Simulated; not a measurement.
```
CELL_PARAMETERS angstrom
0.00000 2.74543 2.74543
2.74543 0.00000 2.74543
2.74543 2.74543 0.00000
ATOMIC_POSITIONS crystal
Ca 0.00000 0.00000 0.00000
S 0.50000 0.50000 0.50000
```

| Quantity | Value |
| --- | --- |
| orbitals | PBE |
| datasets | all-electron datasets in plane waves (scalar-relativistic, Gaussian nuclei) |
| k mesh | 4×4×4 |
| empty bands | 266 |
| response cutoff | 200 eV |
| wave cutoff | 3300 eV |
| frequencies | contour deformation |
| q → 0 term | analytic weight of Carrier, Rohra and Görling |
| band sums | cut at the band count |

Program: an electronic-structure code. The Kohn-Sham gap (from Γ to k = (0, -0.5, -0.5)) is 2.06 eV and the electronic dielectric constant on this mesh 5.5.

Q: Estimate the linearised G0W0 gap between these edges.

A: 3.74 eV, a change of +1.67 eV. The valence edge moves by -1.05 eV (Z = 0.77) and the conduction edge by +0.62 eV (Z = 0.80).

The cell is a model at fixed atoms and needn't be the relaxed known crystal. Points k are given in fractions of the reciprocal vectors. The mesh is coarse, so these are values at the stated settings, not converged ones. Band sums or response are cut, so the gap isn't at its basis limit. The gap is read on the mesh, and the crystal's band edges can lie off it. Meshes this coarse can overestimate the dielectric constant by a tenth and more.
